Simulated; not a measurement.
Method: DFT PBE, scalar-relativistic, plane waves, PAW. All cells share a 420 eV cutoff and Γ-centred k meshes spaced at most about 0.3 Å⁻¹ (about 0.25 or finer for metals, 2π included). No spin polarisation.

Each guess is relaxed in cell and atoms at zero pressure, on a coarse mesh first where it starts far from rest and then on a converged one. The steps can't lower the symmetry of the start, but it can rise. Energies are static (0 K, no zero-point motion).

Two unrelaxed guesses for MgZn2TeSe2:

A.

Space group I4/mmm (No. 139). a = 4.492 Å, b = 4.492 Å, c = 11.895 Å, α = 90.00°, β = 90.00°, γ = 90.00°
```
atom  site  symmetry       x       y       z
  Mg    2b     4/mmm  0.5000  0.5000  0.0000
  Zn    4e       4mm  0.0000  0.0000  0.1477
  Te    2a     4/mmm  0.0000  0.0000  0.0000
  Se    4d      -4m2  0.0000  0.5000  0.2500
```

B.

Space group P-6m2 (No. 187). a = 4.724 Å, b = 4.724 Å, c = 7.879 Å, α = 90.00°, β = 90.00°, γ = 120.00°
```tsv
atom	site	symmetry	x	y	z
Mg	1b	-6m2	0.0000	0.0000	0.5000
Zn	2i	3m.	0.6667	0.3333	0.1833
Te	1c	-6m2	0.3333	0.6667	0.0000
Se	2i	3m.	0.6667	0.3333	0.6101
```

**Question.** Do they relax into the same structure? If not, which is lower?

**Answer.** No. B ends lower, by 262 meV/atom. A: I4/mmm at 20.0 Å³/atom → I4/mmm at 27.2 Å³/atom; B: P-6m2 at 25.4 Å³/atom → P-6m2 at 26.1 Å³/atom. Counting Se or Te atoms around Mg and Zn (for each partner element, those within 1.25 times its shortest distance or 1.15 times the sum of covalent radii, where it is the nearest in units of that sum or under 1.3; a plus sign parts groups by distance over the sum of covalent radii; the shortest distance is added where it exceeds 1.18 times the sum of covalent radii), the end of A has Mg 4 from 3.3 Å, Zn 5 and the end of B has Mg 6, Zn 1+3. End of A. Conventional cell: a = 4.718 Å, c = 14.646 Å. Mg is surrounded by 4 Te at 3.34 Å; Zn has 4 Se at 2.54 Å and 1 Te at 2.72 Å; around Te lie 2 Zn at 2.72 Å and 4 Mg at 3.34 Å; Se has 4 Zn at 2.54 Å. End of B. Conventional cell: a = 4.135 Å, c = 10.589 Å. Mg is surrounded by 6 Se at 2.82 Å; around Zn lie 1 Se at 2.31 Å, 3 Te at 2.81 Å and 1 Zn at 2.98 Å; around Te lie 6 Zn at 2.81 Å; around Se lie 1 Zn at 2.31 Å, 3 Mg at 2.82 Å and 1 Se at 3.00 Å.

Ends held by symmetry can be saddle points. Neither end is the lowest form computed: that has space group I-4m2 (No. 119) and lies 271 meV/atom below the better end. These runs have no spin–orbit coupling, which can matter for Te. Some structure types and database cells were kept out of the candidates from the start, so a known form may be missing.
